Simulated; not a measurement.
LuP (zincblende), relaxed with r2SCAN: 4 runs, each a calculation of independent-particle optics. It is cubic, F-43m (No. 216); conventional cell a = 6.137 Å, 28.90 Å³ an atom. Lu is surrounded by 4 P at 2.66 Å; P is surrounded by 4 Lu at 2.66 Å. The structure was generated, not taken from experiment, and needn't be the ground state; spin polarisation is off.

```xyz
2
Lattice="0.0000 3.0687 3.0687 3.0687 0.0000 3.0687 3.0687 3.0687 0.0000" Properties=species:S:1:pos:R:3 pbc="T T T"
Lu    0.0000    0.0000    0.0000
P     1.5344    1.5344    1.5344
```

On meshes this coarse, single peaks can be features of the mesh. No local fields, no excitons; the zone sum runs over the cells of the mesh, and ε∞ includes the bands left out of the spectrum. Up to four peaks are listed, those above 15 % of the tallest and inside the complete range; the four can differ from row to row. Rows marked drawn have settings drawn at random (some not listed).

```csv
functional,k mesh,broadening (eV),scissors (eV),range (eV),settings,direct gap on the mesh before scissors (eV),ε∞ xx,ε∞ yy,ε∞ zz,complete up to (eV),tallest peaks of mean ε₂ (eV)
r2SCAN,6×6×6,0.1,0.00,0–13,chosen,1.98,7.12,7.12,7.12,13.0,4.20 5.00 5.65 7.15
PBE,6×6×6,0.1,0.76 (to HSE06),0–13,chosen,1.68,7.00,7.00,7.00,13.0,4.60 5.35 5.95 7.05
r2SCAN,4×4×4,0.15,1.00,0–10,drawn,1.98,6.10,6.10,6.10,10.0,5.30 6.00 8.00
```

Task: Estimate from these rows what the further settings give.
```tsv
functional	k mesh	broadening (eV)	scissors (eV)	range (eV)	settings
PBE	6×6×6	0.1	0.00	0–13	chosen
```

Result:
```tsv
functional	k mesh	broadening (eV)	scissors (eV)	range (eV)	settings	direct gap on the mesh before scissors (eV)	ε∞ xx	ε∞ yy	ε∞ zz	complete up to (eV)	tallest peaks of mean ε₂ (eV)
PBE	6×6×6	0.1	0.00	0–13	chosen	1.68	8.05	8.05	8.05	13.0	3.85 4.60 5.20 6.30
```

The runs are scalar-relativistic, without spin-orbit coupling.

Timing: 4 timed runs behind this (inputs of 2 atoms) took 5.8 to 10 s of wall time each, on 4 threads of Arm Neoverse V1. Launch command: `dft run input.yaml --threads 4 --pin off --max-ram 3686MiB --backend cpu --events-out ev --progress --plain --runs-dir out`. The hosts were shared, so the times are rough. The program was a development build.
